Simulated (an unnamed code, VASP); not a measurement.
One calculation of Ni, two programs

The input INCAR:

```
SYSTEM = Ni
PREC = Accurate
ENCUT = 520
EDIFF = 1E-7
ISMEAR = 1
SIGMA = 0.3
LREAL = .FALSE.
LASPH = .TRUE.
NELM = 80
ALGO = Normal
ISIF = 2
LWAVE = .FALSE.
LCHARG = .FALSE.
GGA = PE
NBANDS = 11
```

File KPOINTS:

```
Automatic mesh
0
G
  15 15 15
  0 0 0
```

File POSCAR:

```
Ni
1.0
    0.0000000000      1.7572466680      1.7572466680
    1.7572466680      0.0000000000      1.7572466680
    1.7572466680      1.7572466680      0.0000000000
Ni
1
Direct
    0.0000000000      0.0000000000      0.0000000000
```

Input for the unnamed code:

```yaml
crystal:
  lattice:
    - [0.0, 1.757246668, 1.757246668]
    - [1.757246668, 0.0, 1.757246668]
    - [1.757246668, 1.757246668, 0.0]
  atoms:
    - { symbol: Ni, position: [0.0, 0.0, 0.0] }
hamiltonian:
  xc: pbe
  pseudopotentials:
    kind: paw
    paw:
      Ni: "pseudopotentials/Ni.paw"
basis:
  ecutwfc: 420
  fft_grid_basis: typed
kpoints:
  mp_grid: { grid: [15, 15, 15], shift: [0, 0, 0] }
magnetization:
  spin_polarized: false
scf:
  occupations: { method: methfessel_paxton, width: 0.3 }
  lower_state_search: "off"
output:
  stress: true
```

Alike in both runs: task single point; functional PBE; k mesh 15 × 15 × 15; occupations methfessel-paxton of order 1, width 0.3 eV; no spin polarisation.

```csv
,VASP,unnamed code
version,VASP 6.6.1,unnamed code
potentials or method,"VASP PAW PBE potentials, release 64 (Ni)","plane waves (420 eV) with PAW, scalar-relativistic"
plane-wave cutoff (eV),520,420
valence electrons in the cell,10,18
```

```csv
,VASP,unnamed code,unnamed code less VASP
pressure (GPa),-0.5,-0.5,+0.01
```

With one functional, cell and mesh, what is left measures potentials, basis and numerics. The two sets of potentials don't hold the same shells in valence.

Caveats: the run has no spin polarisation. Spin polarisation is off, so any magnetic state and its effect on volume and gap are missing.

Time and hardware:

- unnamed code: 1.3 s of wall time on 1 thread of an Intel Xeon Platinum 8259CL (Skylake/Cascade Lake), started by `dft run input.yaml --threads 1 --pin off --max-ram 3584MiB --backend cpu --events-out ev --progress --plain --runs-dir out`.

Each time is that of a single run on a shared host, so it is rough. A run may also have computed things that aren't shown. The unnamed code was a development build. These times show the scale of the cost.
